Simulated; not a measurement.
Input and command of a calculation (plane waves; scalar-relativistic PAW potentials unless the input names others):

```yaml
crystal:
  lattice:
    - [4.3827810881, 0.0, 0.0]
    - [-2.1913905441, 3.7955997615, 0.0]
    - [0.0, 0.0, 3.7904952053]
  atoms:
    - { symbol: W, position: [0.0, 0.0, 0.5] }
    - { symbol: W, position: [0.3333333333, 0.6666666667, 0.0] }
    - { symbol: W, position: [0.6666666667, 0.3333333333, 0.0] }
    - { symbol: "N", position: [0.0, 0.0, 0.0] }
kpoints:
  mp_grid: { grid: [12, 12, 12], shift: [0.5, 0.5, 0.5] }
hamiltonian:
  xc: pbesol
scf:
  occupations: { method: gaussian, width: 0.1 }
output:
  forces: true
  eigenvalues: true
  stress: true
```

```bash
dft run input.yaml --threads 1 --pin off --max-ram 2560MiB --backend cpu --events-out ev --progress --plain --runs-dir out
```

Abridged log:
```
Warning: crystal.symmetry: narrowed to the stabiliser of the k-point mesh — unitary ops 24 → 8; excluded 16 operations that carry a point of the 12×12×12 mesh (shift [0.5, 0.5, 0.5]) off the mesh (the run samples exactly the mesh kpoints.mp_grid names, as under crystal.symmetry.detect: false, and its converged state has the mesh's symmetry, not the crystal's; ε∞, the Born charges and the force constants of a linear response (`dielectric:` by the response, `phonons.method: dfpt`) are averaged over those of the crystal's operations that the state keeps within a tolerance, where `mesh_tensors`, ` ...
Pseudopotentials: kind: paw
Pseudopotential: W, paw, valence charge 14, recommended cutoff 420 eV (normal)
Pseudopotential: N, paw, valence charge 5, recommended cutoff 420 eV (normal)
Functional definition: PBEsol
Crystal: 4 atoms, lattice volume = 63.056 Å³
Basis set: ecut = 420 eV, 1267 PW (Γ), exchange–correlation on 60×60×54 points (8 copies of the dense FFT grid, shifted against one another)
Bands: 29, of which v1, the nominal top of the filled ones, is band 24 counted from 1 (23 counted from 0)
Symmetry: 8 space group operations
k-points: 252 of 1728
Initial density: superposition of atomic densities (neutral atoms: chi_scale 0, normalization atom), corrected by the library's trained network
Initial wavefunctions: pseudopotential atomic-orbital guess
Functional: x = pbesol(κ = 0.804, μ = 0.12345679), c = pbesol(β = 0.046)
SCF iter   1: F=—  HF=-31143.626732 eV  |F-HF|=—  |Δ(HF+E_count)|=         —  Δρ=2.71e-2  dr2=1.08e0  ethr=1.77e-3  ⟨swp⟩=4.7  Hψ=30112  notcnv=0
SCF iter   2: F=—  HF=-31143.534256 eV  |F-HF|=—  |Δ(HF+E_count)|=   9.25e-2  Δρ=1.27e-2  dr2=2.31e-1  ethr=1.77e-3  ⟨swp⟩=1.0  Hψ=9325  notcnv=0  defer=5
SCF iter   3: F=—  HF=-31143.508308 eV  |F-HF|=—  |Δ(HF+E_count)|=   2.59e-2  Δρ=2.07e-3  dr2=2.59e-3  ethr=4.91e-4  ⟨swp⟩=2.0  Hψ=8576  notcnv=0  defer=96
SCF iter   4: F=—  HF=-31143.507711 eV  |F-HF|=—  |Δ(HF+E_count)|=   5.97e-4  Δρ=2.88e-4  dr2=4.81e-5  ethr=5.50e-6  ⟨swp⟩=2.1  Hψ=10099  notcnv=0  defer=96
SCF iter   5: F=—  HF=-31143.507777 eV  |F-HF|=—  |Δ(HF+E_count)|=   6.60e-5  Δρ=7.03e-5  dr2=2.98e-6  ethr=1.02e-7  ⟨swp⟩=2.1  Hψ=9926  notcnv=0  defer=214
SCF iter   6: F=—  HF=-31143.507777 eV  |F-HF|=—  |Δ(HF+E_count)|=   1.31e-8  Δρ=1.48e-5  dr2=1.92e-7  ethr=6.35e-9  ⟨swp⟩=1.5  Hψ=7602  notcnv=0  defer=214
SCF iter   7: F=-31143.507777 eV  HF=-31143.507777 eV  |F-HF|=1.09e-8  |Δ(HF+E_count)|=   2.79e-8  Δρ=3.34e-6  dr2=1.47e-8  ethr=2.13e-10  ⟨swp⟩=8.6  Hψ=27453  notcnv=0
SCF 1 converged in 7 iterations: F = -31143.507777 eV  dr2 = 1.47e-8
SCF converged after 7 iterations
Free energy (F): -31143.507777 eV
Harris-Foulkes:  -31143.507777 eV  (|F-HF|=1.09e-8)
Internal energy: -31143.487025 eV  (E = F + TS)
E sigma→0 (E₀):  -31143.497401 eV
Entropy (-TS):   -0.020752 eV (-5.188 meV/atom)
Fermi energy:    17.400462 eV
--- Forces (eV/Å), atoms counted from 1 ---
  atom   1  W      0.00000000     0.00000000     0.00000000
  atom   2  W     -0.01311973     0.00757468     0.00000000
  atom   3  W      0.01311973    -0.00757468     0.00000000
  atom   4  N      0.00000000     0.00000000     0.00000000
--- Stress (GPa, compression-positive) ---
       -7.348933       0.055285       0.000000
        0.055285      -7.285096       0.000000
        0.000000       0.000000      -6.477007
  P = ⅓ Tr σ = -7.0370 GPa (-70.370 kbar)
```

Apart from outputs, empty bands and the relaxation, which only the reference makes, the input differs from a reference run on usual settings in hamiltonian.xc: "pbe" → "pbesol"; kpoints.mp_grid.shift: not typed → [0.5, 0.5, 0.5]; basis.ecutwfc: 420 → not typed. The reference, at the same geometry, ended its own course with pressure -0.01 GPa, largest force 0.000 eV/Å, no gap on the mesh. This run converged in 7 SCF iterations with a total energy on another zero, pressure -7.04 GPa, largest force 0.015 eV/Å, no gap on the mesh.

It took 23 s on 1 thread of Arm Neoverse V1 (shared host), peak memory 0.56 GiB.